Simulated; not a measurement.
All numbers below come from DFT PBE, scalar-relativistic, plane waves, PAW. All cells share a 420 eV cutoff and Γ-centred k meshes spaced about 0.3 Å⁻¹ or finer (0.25 for metals, 2π included). No spin polarisation.

These are static total energies at zero pressure.

Two forms of Ca4Si3N were relaxed alike.

A.

Space group Pmm2 (No. 25). a = 3.748 Å, b = 4.444 Å, c = 10.279 Å, α = 90.00°, β = 90.00°, γ = 90.00°
```json
{"atom": "Ca", "site": "1d", "symmetry": "mm2", "x": "0.5000", "y": "0.5000", "z": "0.8611"}
{"atom": "Ca", "site": "1b", "symmetry": "mm2", "x": "0.0000", "y": "0.5000", "z": "0.1263"}
{"atom": "Ca", "site": "1a", "symmetry": "mm2", "x": "0.0000", "y": "0.0000", "z": "0.6661"}
{"atom": "Ca", "site": "1c", "symmetry": "mm2", "x": "0.5000", "y": "0.0000", "z": "0.3594"}
{"atom": "Si", "site": "1b", "symmetry": "mm2", "x": "0.0000", "y": "0.5000", "z": "0.4322"}
{"atom": "Si", "site": "1d", "symmetry": "mm2", "x": "0.5000", "y": "0.5000", "z": "0.5790"}
{"atom": "Si", "site": "1c", "symmetry": "mm2", "x": "0.5000", "y": "0.0000", "z": "0.0359"}
{"atom": "N", "site": "1a", "symmetry": "mm2", "x": "0.0000", "y": "0.0000", "z": "0.9399"}
```

B.

Space group Pmm2 (No. 25). a = 3.802 Å, b = 10.202 Å, c = 4.637 Å, α = 90.00°, β = 90.00°, γ = 90.00°
```tsv
atom	site	symmetry	x	y	z
Ca	2g	m..	0.0000	0.2909	0.7601
Ca	1c	mm2	0.5000	0.0000	0.7557
Ca	1d	mm2	0.5000	0.5000	0.3358
Si	2h	m..	0.5000	0.1794	0.2575
Si	1a	mm2	0.0000	0.0000	0.2535
N	1b	mm2	0.0000	0.5000	0.6198
```

Problem. Which would you expect to be lower, and how large is the difference?

Solution. B is lower, by 67 meV/atom. A has space group Pmm2 (No. 25), 21.4 Å³/atom and no gap on its mesh; B has space group Pmm2 (No. 25), 22.5 Å³/atom and no gap. Counting Ca or Si atoms around N (for each partner element, those within 1.25 times its shortest distance or 1.15 times the sum of covalent radii, where it is the nearest in units of that sum or under 1.3), A has N 9 and B has N 4. A holds Si–Si chains (shortest 2.41 Å); in B the shortest Si–Si distance is 2.64 Å, near bonding range too. The lower one is the more open, so pressure narrows the difference. Both come from trial cells of a structure search, whose lowest cell (P4mm, 23.0 Å³/atom) lies 36 meV/atom below the lower of the two.

Trial moments fell under 0.15 μB along the way in Pmm2; another start might hold them. With atoms moved at random, B came back. A had no clear such test and can be a saddle point. Some types were kept out of the candidates beforehand, so the set may lack a known form.

Wall times with 8 atoms in the input, where recorded: PBE single point (4 runs), 47 to 59 s each; PBE cell relaxation (3 runs), 2 to 4.6 min each. They ran on one thread of Intel Xeon Platinum 8259CL (Skylake/Cascade Lake). Launch command: `dft run input.yaml --threads 1 --pin off --max-ram 2560MiB --backend cpu --events-out ev --progress --plain --runs-dir out`. The times give a sense of scale, and aren't a controlled comparison. The hosts were shared, and the program was a development build.
